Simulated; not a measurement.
Cu Kα1 powder pattern (kinematic, no thermal factors).
2θ (°) (relative intensity): 16.12 (17), 20.66 (24), 26.31 (30), 29.25 (100), 29.50 (92), 32.57 (5), 33.58 (7), 33.80 (10), 38.88 (74), 42.03 (9), 44.34 (6), 44.52 (46), 45.29 (10), 47.10 (23), 49.75 (3), 50.11 (6), 50.43 (7), 54.16 (5), 54.42 (4), 58.44 (61), 58.73 (55), 58.76 (4), 58.90 (1), 60.66 (17), 61.23 (18), 63.77 (1), 65.08 (2), 67.11 (2), 67.55 (3), 68.22 (17), 68.89 (7), 69.28 (9), 70.92 (2), 71.10 (3), 71.28 (2), 71.67 (2), 72.14 (2), 74.69 (47), 75.91 (11), 76.04 (11), 78.29 (5), 80.94 (2), 82.46 (1), 83.21 (1), 83.47 (5), 87.04 (5), 89.24 (6), 89.98 (5)

The pattern is computed from a structure relaxed with DFT PBE, scalar-relativistic, plane waves, PAW. No spin polarisation. Its elements are Ge, O, Si.

**Question.** Give the structure.

**Answer.** Si3GeO8.
Space group Cmmm (No. 65). a = 6.050 Å, b = 6.101 Å, c = 5.494 Å, α = 90.00°, β = 90.00°, γ = 90.00°
| atom | site | symmetry | x | y | z |
| --- | --- | --- | --- | --- | --- |
| Si | 4k | mm2 | 0.0000 | 0.0000 | 0.7457 |
| Si | 2c | mmm | 0.5000 | 0.0000 | 0.5000 |
| Ge | 2b | mmm | 0.5000 | 0.0000 | 0.0000 |
| O | 8o | .m. | 0.6975 | 0.0000 | 0.7380 |
| O | 4i | m2m | 0.5000 | 0.6846 | 0.0000 |
| O | 4j | m2m | 0.5000 | 0.6927 | 0.5000 |

A pattern alone doesn't exclude other cells with like lines; this is the one computed.

Another cell of Si3GeO8 relaxed alike, in P-4, lies 157 meV/atom lower, so this cell isn't the stable form at this level.

It was reached by relaxing an invented guess, and it needn't be the stable form of this composition.

Wall times with 12 atoms in the input, where recorded: PBE single point, 29 s; PBE cell relaxation (2 runs), 15 to 44 s each. They ran on one thread of AMD EPYC 9R45 (Zen 5). Launch command: `dft run input.yaml --threads 1 --pin off --max-ram 2560MiB --backend cpu --events-out ev --progress --plain --runs-dir out`. Each time covers all that its run computed. The hosts were shared with other jobs. The program was a development build.
